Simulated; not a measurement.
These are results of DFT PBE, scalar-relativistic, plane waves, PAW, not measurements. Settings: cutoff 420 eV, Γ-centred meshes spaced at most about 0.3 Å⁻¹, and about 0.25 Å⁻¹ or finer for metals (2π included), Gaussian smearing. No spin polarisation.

Temperature and zero-point effects are left out.

Two relaxed structures of Lu2SiF3:

1.

```yaml
crystal:
  lattice:
    - [-2.34717, 2.34717, 5.02078]
    - [2.34717, -2.34717, 5.02078]
    - [2.34717, 2.34717, -5.02078]
  atoms:
    - { symbol: Lu, position: [0.79305, 0.79305, 0.00000] }
    - { symbol: Lu, position: [0.20695, 0.20695, 0.00000] }
    - { symbol: Si, position: [0.50000, 0.50000, 0.00000] }
    - { symbol: F, position: [0.75000, 0.25000, 0.50000] }
    - { symbol: F, position: [0.25000, 0.75000, 0.50000] }
    - { symbol: F, position: [0.00000, 0.00000, 0.00000] }
```

2.

```yaml
crystal:
  lattice:
    - [5.41773, 0.00000, 0.00000]
    - [-2.70886, 4.69189, 0.00000]
    - [0.00000, 0.00000, 3.57959]
  atoms:
    - { symbol: Lu, position: [0.33333, 0.66667, 0.50000] }
    - { symbol: Lu, position: [0.66667, 0.33333, 0.50000] }
    - { symbol: Si, position: [0.00000, 0.00000, 0.50000] }
    - { symbol: F, position: [0.50000, 0.50000, 0.00000] }
    - { symbol: F, position: [0.50000, 0.00000, 0.00000] }
    - { symbol: F, position: [0.00000, 0.50000, 0.00000] }
```

Problem. Which would you expect to be lower, and how large is the difference?

Solution. Cell 2 is lower, by 265 meV/atom. Cell 1 has space group I4/mmm (No. 139), 18.4 Å³/atom and no gap on its mesh; cell 2 has space group P6/mmm (No. 191), 15.2 Å³/atom and no gap. The shortest distance is 2.08 Å (Lu–F) in cell 1 and 2.38 Å (Lu–F) in cell 2. The denser one is the lower, and pressure would at first widen the difference. In cell 1, Lu is surrounded by 1 F at 2.08 Å, 4 F at 2.39 Å and 1 Si at 2.94 Å; Si is surrounded by 2 Lu at 2.94 Å and 12 F at 3.32–3.44 Å; F on a site of symmetry -4m2 is surrounded by 4 Lu at 2.39 Å, 8 F at 3.32–3.44 Å and 4 Si at 3.44 Å; 1 more site not described. In cell 2, around Lu lie 6 F at 2.38 Å, 3 Lu at 3.13 Å and 3 Si at 3.13 Å; around Si lie 6 Lu at 3.13 Å, 12 F at 3.25 Å and 2 Si at 3.58 Å; F is surrounded by 4 Lu at 2.38 Å, 4 F at 2.71 Å and 4 Si at 3.25 Å. Both come from invented guesses.

In I4/mmm, P6/mmm an odd number of electrons in the primitive cell allows no gap without spin; a larger cell or a magnetic state could open one. Cells relaxed within their symmetry can be saddle points.
